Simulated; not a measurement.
**SrBr₂ (fluorite): zone-centre phonons and dielectric response**

Perturbation theory with PBEsol on the PBEsol cell, ground state and force constants on a 6×6×6 mesh. The cell comes from a prototype generator: it can be a known phase or a hypothetical one. Spin polarisation is off.

The symmetry is Fm-3m (No. 225, cubic); a = 7.300 Å in the conventional setting, 32.42 Å³ an atom. Sr is surrounded by 8 Br at 3.16 Å; Br is surrounded by 4 Sr at 3.16 Å.

```
CELL_PARAMETERS angstrom
0.00000 3.65020 3.65020
3.65020 0.00000 3.65020
3.65020 3.65020 0.00000
ATOMIC_POSITIONS crystal
Sr 0.00000 0.00000 0.00000
Br 0.25000 0.25000 0.25000
Br 0.75000 0.75000 0.75000
```

Optical modes without the longitudinal term:
```csv
ω (cm⁻¹),degeneracy,"IR intensity, summed over the level ((D/Å)²/amu)"
108,3,7.87
113,3,0.00
```

All optical modes at Γ are real, from 108 to 113 cm⁻¹ without the longitudinal term; this says nothing of other wave vectors. With the long-range field the highest mode reaches 168 cm⁻¹. Of the real levels 1 is infrared active, the strongest at 108 cm⁻¹.

The electronic dielectric tensor ε∞ is 3.43 in all directions. With the ions relaxed, ε⁰ is 8.4 in all directions. Born charges, averaged over directions: Sr +2.54, Br -1.27 e.

With one polar mode in a cubic crystal the Lyddane-Sachs-Teller relation applies: (ω_LO/ω_TO)² = (168.3/107.5)² = 2.449, and ε⁰/ε∞ = 8.410/3.435 = 2.448. The refractive index √ε∞ is 1.85.

For comparison, on the r2SCAN cell the mean ε∞ is 3.30 with PBE (ground state on 6×6×6; least gap 4.19 eV), 3.10 with r2SCAN (ground state on 6×6×6; least gap 4.84 eV).

Spin-orbit coupling is left out.

Timing: 8 timed runs behind this needed 1.4 to 24 s of wall time each (median 4.9 s), on 2 threads (processor not recorded). For example: PBE band structure (3 atoms), 1.4 s; r2SCAN single point (3 atoms), 2.7 s; PBEsol relaxation (3 atoms), 2.9 s; PBE relaxation (3 atoms), 3.2 s; r2SCAN relaxation (3 atoms), 7.1 s; PBEsol phonon run, 24 s. Each time covers all that its run computed. The program was a development build.
